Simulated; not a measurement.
Computed with DFT PBE, scalar-relativistic, plane waves, PAW. All cells share a 420 eV cutoff and Γ-centred k meshes spaced about 0.3 Å⁻¹ or finer (0.25 for metals, 2π included). No spin polarisation.

Relaxed structures of ZrMo2C3, with energies over the first row. Coordination counts C atoms around Mo and Zr (those within 1.25 times the shortest such distance or 1.15 times the sum of covalent radii).

```json
{"#": "1", "form": "R3m", "sites": "Zr 3a; Mo 3a, 3a; C 3a, 3a, 3a", "V (Å³/atom)": "11.2", "coordination": "Zr 6, Mo 6", "ΔE (meV/atom)": "0"}
{"#": "2", "form": "P-3m1", "sites": "Zr 1a; Mo 2d; C 2d, 1b", "V (Å³/atom)": "11.2", "coordination": "Zr 6, Mo 6", "ΔE (meV/atom)": "90"}
{"#": "3", "form": "C2/m", "sites": "Zr 2a; Mo 4i; C 4i, 2b", "V (Å³/atom)": "11.3", "coordination": "Zr 6, Mo 6", "ΔE (meV/atom)": "97"}
```

A further structure, relaxed alike:

```xyz
6
Lattice="-1.5858 1.5858 6.6662 1.5858 -1.5858 6.6662 1.5858 1.5858 -6.6662" Properties=species:S:1:pos:R:3 pbc="T T T"
Zr    0.0000    0.0000    0.0000
Mo    0.0000    0.0000    4.4543
Mo    0.0000    0.0000    8.8781
C     0.0000    0.0000    2.2869
C     0.0000    0.0000   11.0454
C     0.0000    0.0000    6.6662
```

**Question.** Where does it fall in the ranking, and at what energy?

**Answer.** It is the highest, 140 meV/atom above row 1, with space group I4/mmm (No. 139) and 11.2 Å³/atom. Counting C atoms around Mo and Zr, this cell and row 1 both have Zr 6, Mo 6. Zr is surrounded by 6 C at 2.24–2.29 Å, 8 Mo at 3.15 Å and 4 Zr at 3.17 Å; around Mo lie 6 C at 2.17–2.24 Å and 4 Zr at 3.15 Å; C on a site of symmetry 4mm has 5 Mo at 2.17–2.24 Å and 1 Zr at 2.29 Å; C on a site of symmetry 4/mmm has 2 Mo at 2.21 Å and 4 Zr at 2.24 Å.

The k mesh leaves some 4 meV/atom of noise in the energy of each metallic cell. Trial moments fell under 0.15 μB along the way in R3m, P-3m1, C2/m and I4/mmm; another start might hold them. With atoms moved at random, row 1 came back. Row 2, row 3 and the further cell had no clear such test and can be saddle points.

Wall times, where recorded: PBE single point (4 runs, 6 atoms), 4 to 14 s each on one thread; PBE cell relaxation (4 runs, 6 atoms), 25 s to 2.1 min each on one thread; PBE phonon run, 12 min on 3 threads. They ran on Intel Xeon Gold 6455B (Sapphire Rapids). Launch command of the longest: `dft run input.yaml --threads 3 --pin off --max-ram 7680MiB --backend cpu --events-out ev --progress --plain --runs-dir out`. The times give a sense of scale, and aren't a controlled comparison. The hosts were shared, so the times are rough. The program was a development build.
